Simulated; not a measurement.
## LiCdBO₃: relaxation

input.yaml:

```yaml
crystal:
  lattice:
    - [2.02358519, 4.16832956, 2.70713815]
    - [6.29988846, -0.04791811, 0.01865935]
    - [-0.05105702, 0.1294601, -5.39402825]
  atoms:
    - { symbol: B, position: [0.190543, 0.739672, 0.931269] }
    - { symbol: B, position: [0.807251, 0.263643, 0.073871] }
    - { symbol: O, position: [0.367172, 0.817645, 0.849949] }
    - { symbol: O, position: [0.626238, 0.181894, 0.135088] }
    - { symbol: O, position: [0.269482, 0.701968, 0.22813] }
    - { symbol: O, position: [0.73073, 0.301642, 0.782563] }
    - { symbol: Li, position: [0.427168, 0.333964, 0.365652] }
    - { symbol: Li, position: [0.57284, 0.664493, 0.63991] }
    - { symbol: Cd, position: [0.16071, 0.231865, 0.738116] }
    - { symbol: Cd, position: [0.848552, 0.765098, 0.260352] }
    - { symbol: O, position: [0.050298, 0.3199, 0.289887] }
    - { symbol: O, position: [0.958588, 0.683398, 0.714635] }
kpoints:
  mp_grid: { grid: [4, 3, 4], shift: [0.0, 0.0, 0.0] }
magnetization:
  spin_polarized: false
scf:
  occupations: { method: fermi_dirac, width: 0.034 }
  lower_state_search: "off"
hamiltonian:
  pseudopotentials: { kind: paw }
  xc: r2scan
basis:
  ecutwfc: 500
  fft_grid_basis: typed
relax:
  max_steps: 60
  cell: { p_target: 0.0 }
  f_tol: 0.03
output:
  forces: true
  stress: true
  eigenvalues: true
  populations: true
  elf: true
  write_potential: true
  volumetric_format: npy
  dos:
    e_range: [-12, 8]
    de: 0.05
    projected: { site_lists: { B: [B], Cd: [Cd], Li: [Li], O: [O] } }
  bader: false
checkpoint:
  read: saved_state
```

The command:

```bash
dft run input.yaml --threads 2 --pin off --max-ram 3584MiB --backend cpu --events-out ev --progress --plain --runs-dir out
```

Origin of the cell: a known structure type with other elements, at an estimated volume, so it need not be a known compound.

The saved state is a converged single point of the same cell.

Steps («new basis» is an SCF on plane waves selected anew at the same cell):

```tsv
step	ΔF (meV/atom)	max force component (eV/Å)	P (GPa)	volume (Å³)	SCF iterations	step was
1	0.0	1.919	-10.47	144.36	7	accepted
2	-30.3	1.596	-2.78	133.99	8	accepted
3	-41.3	0.713	0.28	130.92	7	accepted
4	-43.7	0.432	-0.50	132.07	6	accepted
5	-44.9	0.105	-0.14	132.02	6	accepted
6	-45.0	0.057	-0.02	131.71	5	accepted
7	-45.2	0.017	0.04	131.32	6	accepted
8	-45.2	0.010	0.00	131.35	6	accepted
9	-44.6	0.011	0.02	131.35	6	new basis
```

Step 1, with forces in eV/Å:

```xyz
12
Lattice="2.024 4.168 2.707 6.300 -0.048 0.019 -0.051 0.129 -5.394" Properties=species:S:1:pos:R:3:forces:R:3 pbc="T T T" step=1
B     4.998    0.879   -4.494    0.037    0.834   -0.177
B     3.291    3.362    1.792    0.328   -0.183    0.768
O     5.851    1.601   -3.575   -0.434   -0.282   -1.482
O     2.406    2.619    0.970    0.603    0.634    0.180
O     4.956    1.119   -0.488    0.063   -0.524    1.919
O     3.339    3.133   -2.237    0.156    0.604   -0.808
Li    2.950    1.812   -0.810    0.121    0.255    0.091
Li    5.313    2.439   -1.889   -0.069   -0.040    0.004
Cd    1.748    0.754   -3.542   -0.137   -0.101   -0.258
Cd    6.524    3.534    0.907    0.048   -0.228   -0.004
O     2.102    0.232   -1.422   -0.910   -1.225    0.001
O     6.209    4.055   -1.247    0.196    0.255   -0.234
```

Step 2, with forces in eV/Å:

```xyz
12
Lattice="1.997 4.063 2.659 6.132 0.004 0.004 -0.037 0.121 -5.301" Properties=species:S:1:pos:R:3:forces:R:3 pbc="T T T" step=2
B     4.790    0.975   -4.376    1.596   -0.728   -0.840
B     3.270    3.246    1.742   -0.327    0.621    0.667
O     5.742    1.621   -3.543   -0.998    0.024   -0.375
O     2.365    2.564    0.923    0.590    0.094   -0.127
O     4.832    1.121   -0.456   -0.425    0.322    1.220
O     3.285    3.074   -2.199    0.196   -0.170   -0.657
Li    2.883    1.785   -0.812    0.091    0.211    0.023
Li    5.211    2.392   -1.856   -0.052   -0.032    0.095
Cd    1.719    0.730   -3.529   -0.076   -0.185   -0.033
Cd    6.385    3.469    0.896   -0.011    0.004    0.004
O     2.074    0.202   -1.440   -0.340   -0.676    0.179
O     6.050    3.991   -1.201   -0.245    0.515   -0.155
```

Step 3, with forces in eV/Å:

```xyz
12
Lattice="1.987 4.025 2.631 6.095 0.018 -0.012 -0.022 0.125 -5.262" Properties=species:S:1:pos:R:3:forces:R:3 pbc="T T T" step=3
B     4.846    0.918   -4.382    0.169    0.387   -0.317
B     3.214    3.255    1.741    0.296   -0.083    0.135
O     5.726    1.630   -3.542   -0.607   -0.444   -0.180
O     2.356    2.550    0.904    0.206    0.164   -0.125
O     4.804    1.124   -0.468    0.023    0.049    0.713
O     3.273    3.057   -2.183   -0.104   -0.186   -0.343
Li    2.878    1.783   -0.807    0.071    0.146    0.083
Li    5.176    2.381   -1.860   -0.019   -0.051    0.029
Cd    1.718    0.730   -3.506    0.094   -0.022    0.108
Cd    6.347    3.445    0.858   -0.064    0.006   -0.052
O     2.066    0.197   -1.425   -0.283   -0.116    0.220
O     6.009    3.972   -1.219    0.218    0.148   -0.269
```

Step 4, with forces in eV/Å:

```xyz
12
Lattice="1.985 4.040 2.633 6.115 0.003 -0.011 -0.023 0.125 -5.266" Properties=species:S:1:pos:R:3:forces:R:3 pbc="T T T" step=4
B     4.857    0.914   -4.391    0.108    0.331   -0.214
B     3.230    3.253    1.744    0.104    0.043    0.156
O     5.726    1.619   -3.544   -0.306   -0.251   -0.130
O     2.365    2.559    0.905    0.107    0.068   -0.109
O     4.812    1.128   -0.465    0.011    0.004    0.432
O     3.280    3.053   -2.185   -0.035   -0.130   -0.201
Li    2.885    1.789   -0.800    0.068    0.108    0.058
Li    5.184    2.380   -1.861   -0.015   -0.037    0.028
Cd    1.720    0.728   -3.502    0.045   -0.007    0.040
Cd    6.359    3.450    0.858   -0.017   -0.020   -0.025
O     2.068    0.197   -1.414   -0.165   -0.121    0.090
O     6.022    3.978   -1.231    0.096    0.013   -0.125
```

Step 5, with forces in eV/Å:

```xyz
12
Lattice="1.979 4.043 2.628 6.114 -0.006 -0.009 -0.025 0.126 -5.256" Properties=species:S:1:pos:R:3:forces:R:3 pbc="T T T" step=5
B     4.847    0.919   -4.387    0.105    0.083   -0.054
B     3.228    3.249    1.747    0.043    0.027    0.070
O     5.711    1.609   -3.539   -0.011   -0.015    0.062
O     2.368    2.561    0.899   -0.041   -0.010   -0.072
O     4.806    1.136   -0.459   -0.033    0.038   -0.028
O     3.277    3.038   -2.180   -0.033   -0.086   -0.019
Li    2.889    1.795   -0.789    0.041    0.048    0.022
Li    5.178    2.373   -1.858   -0.006   -0.015    0.019
Cd    1.719    0.723   -3.492    0.013    0.024    0.009
Cd    6.351    3.448    0.854    0.012   -0.017   -0.010
O     2.063    0.197   -1.397   -0.033    0.008   -0.013
O     6.018    3.973   -1.243   -0.056   -0.086    0.014
```

Step 6, with forces in eV/Å:

```xyz
12
Lattice="1.979 4.041 2.625 6.108 -0.006 -0.004 -0.030 0.129 -5.250" Properties=species:S:1:pos:R:3:forces:R:3 pbc="T T T" step=6
B     4.841    0.921   -4.381    0.031    0.040    0.000
B     3.226    3.246    1.748    0.010    0.039    0.039
O     5.701    1.609   -3.529    0.030   -0.002    0.051
O     2.366    2.561    0.895   -0.041   -0.014   -0.028
O     4.801    1.141   -0.455   -0.021    0.013   -0.055
O     3.271    3.032   -2.176   -0.025   -0.057   -0.008
Li    2.889    1.799   -0.783    0.026    0.018    0.005
Li    5.170    2.371   -1.852    0.000   -0.007    0.010
Cd    1.716    0.724   -3.486    0.012    0.024    0.005
Cd    6.345    3.446    0.855    0.012   -0.010   -0.007
O     2.056    0.201   -1.389   -0.001    0.010   -0.018
O     6.013    3.969   -1.243   -0.033   -0.052    0.007
```

Step 7, with forces in eV/Å:

```xyz
12
Lattice="1.981 4.032 2.618 6.100 -0.005 0.006 -0.038 0.139 -5.247" Properties=species:S:1:pos:R:3:forces:R:3 pbc="T T T" step=7
B     4.830    0.930   -4.374    0.016    0.010   -0.001
B     3.221    3.243    1.747   -0.017   -0.010    0.001
O     5.693    1.611   -3.519   -0.002   -0.008    0.000
O     2.359    2.562    0.892    0.002    0.007    0.001
O     4.792    1.146   -0.450   -0.005    0.002    0.004
O     3.259    3.027   -2.177    0.005   -0.003   -0.003
Li    2.889    1.804   -0.780    0.005    0.004    0.008
Li    5.163    2.369   -1.847   -0.005   -0.004   -0.007
Cd    1.718    0.733   -3.479   -0.017    0.014   -0.009
Cd    6.334    3.440    0.852    0.017   -0.014    0.007
O     2.049    0.207   -1.381    0.007    0.004   -0.003
O     6.002    3.966   -1.246   -0.005   -0.004    0.002
```

Step 9, with forces in eV/Å:

```xyz
12
Lattice="1.985 4.033 2.618 6.104 -0.003 0.007 -0.039 0.138 -5.246" Properties=species:S:1:pos:R:3:forces:R:3 pbc="T T T" step=9
B     4.832    0.930   -4.372   -0.003   -0.004   -0.002
B     3.225    3.245    1.747    0.006   -0.005    0.002
O     5.695    1.610   -3.517    0.010   -0.001   -0.001
O     2.363    2.565    0.892   -0.011    0.003    0.002
O     4.795    1.147   -0.448   -0.002   -0.002    0.002
O     3.263    3.028   -2.177    0.001    0.004   -0.001
Li    2.893    1.806   -0.779    0.002   -0.003   -0.001
Li    5.165    2.369   -1.846   -0.004    0.002    0.000
Cd    1.717    0.736   -3.480   -0.001   -0.005    0.002
Cd    6.341    3.439    0.855    0.000    0.005   -0.003
O     2.051    0.208   -1.382   -0.003    0.002    0.000
O     6.007    3.966   -1.243    0.004    0.002   -0.001
```

- Free energy lowered by: 44.6 meV/atom
- Volume change: -9.01 %
- Final pressure: 0.02 GPa
- Relaxation steps listed: 9
- Formation energy (elements under the same functional, gases as molecules, uncorrected): -2.145 eV/atom

The run took 3.6 min on 2 threads of Arm Neoverse V2 (shared host), peak memory 0.84 GiB, from a saved density.
